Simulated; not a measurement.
## Relaxing potassium (fcc)

Computed with DFT, RPBE, plane waves (420 eV) with PAW, scalar-relativistic. (PAW data from PBE, frozen cores regenerated.)

k-point mesh 8×8×8, Fermi-Dirac smearing 0.1 eV, no spin polarisation. Cell and atoms relax.

Starting structure:

```
K
1.0
     0.00000    3.29154    3.29154
     3.29154    0.00000    3.29154
     3.29154    3.29154    0.00000
K
1
Direct
  0.00000 0.00000 0.00000
```

**Question.** The pressure at the start is 0.5 GPa. By how much does the volume change?

**Answer.** From 71.32 to 81.11 Å³ per atom, 13.7 %. The final cell has a = 6.871 Å.

**Question.** How much energy does the relaxation gain?

**Answer.** 13.5 meV per atom.

The RPBE relaxation behind this took 1.5 s of wall time on 2 threads of AMD EPYC 9R45 (Zen 5). The host was shared, so the time is rough. The program was a development build.
